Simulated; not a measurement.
**YSb: eigenvalues along the path**

```
Y Sb
1.0
     0.00000    3.47550    3.47550
     3.47550    0.00000    3.47550
     3.47550    3.47550    0.00000
Y Sb
1 1
Direct
  0.00000 0.00000 0.00000
  0.25000 0.25000 0.25000
```

Atom numbers follow the list: Y1, Sb2.

The cell was built from the zincblende type and relaxed in the same program, and has space group F-43m; it needn't be a known or the stable phase.

Spin–orbit coupling is left out, though it moves levels of the heavy atoms by tenths of an eV or more.

Theory: DFT, PBEsol, all-electron LAPW, scalar-relativistic.

Sampling and basis: a Γ-centred 10×10×10 k mesh, Fermi–Dirac smearing of 0.03 eV, basis error target 0.5 meV/atom, no spin polarisation.

Path points, in fractions of the reciprocal vectors: Γ (0.000, 0.000, 0.000), X (-0.500, -0.500, 0.000), U (-0.375, -0.375, 0.250), K (-0.375, 0.000, 0.375), L (0.000, 0.000, 0.500), W (-0.500, -0.250, 0.250). Levels in eV from the valence-band top; bands 22 to 28, counted from the lowest band of the run. The gap is 1.40 eV, direct at X (-0.5, -0.5, 0).

```
# k(1/Å) point b22 b23 b24 b25 b26 b27 b28
0.000 Γ -7.93 -0.51 -0.51 -0.51 2.68 2.73 2.73
0.181 - -7.87 -0.75 -0.48 -0.48 2.55 2.77 3.11
0.362 - -7.70 -1.19 -0.38 -0.38 2.15 2.91 4.11
0.542 - -7.48 -1.56 -0.23 -0.23 1.73 3.09 3.87
0.723 - -7.29 -1.78 -0.07 -0.07 1.48 2.95 3.25
0.904 X -7.21 -1.85 0.00 0.00 1.40 2.60 3.31
0.968 - -7.21 -1.83 -0.04 0.00 1.41 2.60 3.27
1.032 - -7.21 -1.79 -0.15 -0.01 1.43 2.63 3.18
1.096 - -7.22 -1.71 -0.31 -0.03 1.46 2.67 3.09
1.160 - -7.22 -1.61 -0.50 -0.05 1.51 2.74 2.99
1.224 U -7.23 -1.49 -0.69 -0.07 1.59 2.84 2.88
1.334 - -7.24 -1.40 -0.82 -0.09 1.64 2.75 2.99
1.445 - -7.24 -1.27 -0.97 -0.10 1.66 2.68 3.06
1.556 - -7.24 -1.27 -0.97 -0.10 1.66 2.68 3.06
1.666 - -7.24 -1.40 -0.82 -0.09 1.64 2.75 2.99
1.777 K -7.23 -1.49 -0.69 -0.07 1.59 2.84 2.88
1.969 - -7.30 -1.25 -0.99 -0.16 2.06 2.58 3.11
2.161 - -7.47 -1.38 -0.64 -0.25 2.40 2.90 3.02
2.352 - -7.68 -1.19 -0.47 -0.37 2.42 2.77 4.00
2.544 - -7.86 -0.77 -0.48 -0.47 2.61 2.72 3.15
2.736 Γ -7.93 -0.51 -0.51 -0.51 2.68 2.73 2.73
2.892 - -7.88 -0.70 -0.49 -0.49 2.68 2.68 3.00
3.049 - -7.76 -1.07 -0.42 -0.42 2.62 2.62 3.68
3.206 - -7.59 -1.41 -0.35 -0.35 2.66 2.66 3.62
3.362 - -7.45 -1.63 -0.31 -0.31 2.83 2.83 2.99
3.519 L -7.40 -1.70 -0.29 -0.29 2.75 2.96 2.96
3.646 - -7.38 -1.65 -0.39 -0.27 2.62 2.91 2.95
3.774 - -7.33 -1.53 -0.61 -0.21 2.27 2.80 2.97
3.902 - -7.28 -1.36 -0.86 -0.15 1.89 2.72 3.02
4.030 - -7.23 -1.20 -1.03 -0.10 1.60 2.67 3.09
4.158 W -7.21 -1.15 -1.08 -0.08 1.50 2.65 3.14
4.248 - -7.21 -1.37 -0.83 -0.08 1.49 2.65 3.14
4.339 - -7.21 -1.57 -0.54 -0.06 1.47 2.64 3.16
4.429 - -7.21 -1.72 -0.27 -0.03 1.44 2.62 3.19
4.519 - -7.21 -1.82 -0.07 -0.01 1.41 2.61 3.25
4.610 X -7.21 -1.85 0.00 0.00 1.40 2.60 3.31
```

Time and hardware: the run behind this (2 atoms in its input) took 15 s on one thread (processor not recorded). The program was a development build.
